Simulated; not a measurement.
## ThS2 (fluorite structure)

Level of theory: DFT, PBE, scalar-relativistic, no spin polarisation; plane waves to 420 eV with PAW datasets, Γ-centred 6×6×6 mesh, 0.05 eV Gaussian smearing. The datasets are the program's generated set soft_2.

```
CELL_PARAMETERS angstrom
0.00000 3.33783 3.33783
3.33783 0.00000 3.33783
3.33783 3.33783 0.00000
ATOMIC_POSITIONS crystal
Th 0.00000 0.00000 0.00000
S 0.25000 0.25000 0.25000
S 0.75000 0.75000 0.75000
```

This is a trial structure; measured cells of the compound in the Crystallography Open Database are in space group Pnma.

The cell is relaxed to zero pressure at this level.

Elastic constants come from the stress of slightly strained cells with relaxed atoms, in GPa, Voigt order xx, yy, zz, yz, xz, xy in the Cartesian frame of the vectors above.

```
169.7  48.4  48.4   0.0   0.0   0.0
 48.4 169.7  48.4   0.0   0.0   0.0
 48.4  48.4 169.7   0.0   0.0   0.0
  0.0   0.0   0.0  18.2   0.0   0.0
  0.0   0.0   0.0   0.0  18.2   0.0
  0.0   0.0   0.0   0.0   0.0  18.2
```

Task: Work out the Voigt, Reuss and Hill moduli.

Result: Voigt: K = (C11 + C22 + C33 + 2(C12 + C13 + C23))/9 = 89 GPa, G = (C11 + C22 + C33 − C12 − C13 − C23 + 3(C44 + C55 + C66))/15 = 35 GPa. Reuss, from the compliances S = C⁻¹: K = 89 GPa, G = 25 GPa. Hill means: K = 89 GPa, G = 30 GPa.

Task: And Young's modulus, Poisson's ratio, Pugh's ratio and the anisotropy?

Result: E = 9KG/(3K + G) = 81 GPa, ν = (3K − 2G)/(6K + 2G) = 0.35, K/G = 2.94 (over the 1.75 that Pugh's rule, made for metals, takes as the line between brittle and ductile), universal anisotropy index 5G_V/G_R + K_V/K_R − 6 = 2.0. The eigenvalues of C are 18.2, 18.2, 18.2, 121, 121, 266 GPa, all positive.

Task: What sound velocities and Debye temperature follow for a polycrystal?

Result: With a density of 6.612 g/cm³ (mean mass 98.7 u, 24.79 Å³/atom), K = 88.9 and G = 30.3 GPa from the unrounded constants, v_l = √((K + 4G/3)/ρ) = 4420 m/s and v_t = √(G/ρ) = 2140 m/s. The mean [(1/v_l³ + 2/v_t³)/3]^(−1/3) is 2400 m/s, and θ_D = (ħ/k_B)(6π²/V)^(1/3) v_m ≈ 250 K, with V the volume an atom. This is the low-temperature, elastic estimate.

For a cubic crystal three numbers say it all: C11 = 169.7, C12 = 48.4, C44 = 18.2 GPa. K = (C11 + 2C12)/3 = 88.9 GPa. The two shear moduli are C44 and C′ = (C11 − C12)/2 = 60.7 GPa, so Zener's ratio C44/C′ is 0.30: the crystal is stiffest along ⟨100⟩ and softest along ⟨111⟩. The Cauchy pressure C12 − C44 is 30 GPa; pair forces would make it zero if every atom sat on a centre of inversion, which isn't so here, so internal relaxation also enters.

The equation of state, an independent route, gives B0 = 89 GPa, against 89 GPa here.

Cost: 20 s on 2 threads of Arm Neoverse V1 (shared host), peak memory 0.4 GiB.

Kohn–Sham gaps of semilocal functionals lie under measured ones, often by a third or more. These numbers lack spin–orbit coupling. For this crystal the k-mesh misses a band edge: under PBE at the relaxed cell a band path gives a gap of 2.55 eV where the mesh alone gives 2.60 eV, so gaps on the mesh are upper bounds.
